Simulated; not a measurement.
Computed with DFT PBE, scalar-relativistic, plane waves, PAW. Settings: cutoff 420 eV, Γ-centred meshes spaced at most about 0.3 Å⁻¹, and about 0.25 Å⁻¹ or finer for metals (2π included), Gaussian smearing. No spin polarisation.

Temperature and zero-point effects are left out.

Two forms of LaNb2N3 were relaxed alike.

A. Space group P6/mmm (No. 191), hexagonal, a = 5.654 Å, c = 2.893 Å. Around La lie 2 La at 2.89 Å, 12 N at 3.18 Å and 6 Nb at 3.26 Å; Nb has 6 N at 2.18 Å, 2 Nb at 2.89 Å, 3 Nb at 3.26 Å and 3 La at 3.26 Å; around N lie 4 Nb at 2.18 Å, 6 N at 2.83–2.89 Å and 4 La at 3.18 Å.

B. Space group P4mm (No. 99), tetragonal, a = 2.900 Å, c = 9.326 Å. La is surrounded by 1 N at 2.53 Å, 4 N at 2.70 Å, 4 La at 2.90 Å, 1 Nb at 3.09 Å and 4 Nb at 3.80 Å; around Nb on its first site lie 1 N at 1.95 Å, 4 N at 2.16 Å, 4 Nb at 2.90 Å, 4 N at 3.49 Å, 4 Nb at 3.66 Å and 4 La at 3.80 Å; Nb on its second site is surrounded by 8 N at 2.32–2.44 Å, 4 Nb at 2.90 Å and 1 La at 3.09 Å; N on its first site is surrounded by 1 Nb at 1.95 Å, 4 Nb at 2.32 Å and 1 N at 2.41 Å; N on its second site has 1 N at 2.41 Å, 4 Nb at 2.44 Å, 4 La at 2.70 Å and 4 N at 2.90 Å; 1 more site not described.

Problem. Which is lower in energy, and by how much?

Solution. A is lower, by 43 meV/atom. A has space group P6/mmm (No. 191), 13.4 Å³/atom and no gap on its mesh; B has space group P4mm (No. 99), 13.1 Å³/atom and no gap. Counting N atoms around La and Nb (those within 1.25 times the shortest such distance or 1.15 times the sum of covalent radii; a plus sign parts nearer from farther groups; a slash parts the counts of unlike sites), A has La 12, Nb 6 and B has La 5, Nb 1+4/8. Both come from invented guesses.

Cells relaxed within their symmetry can be saddle points.
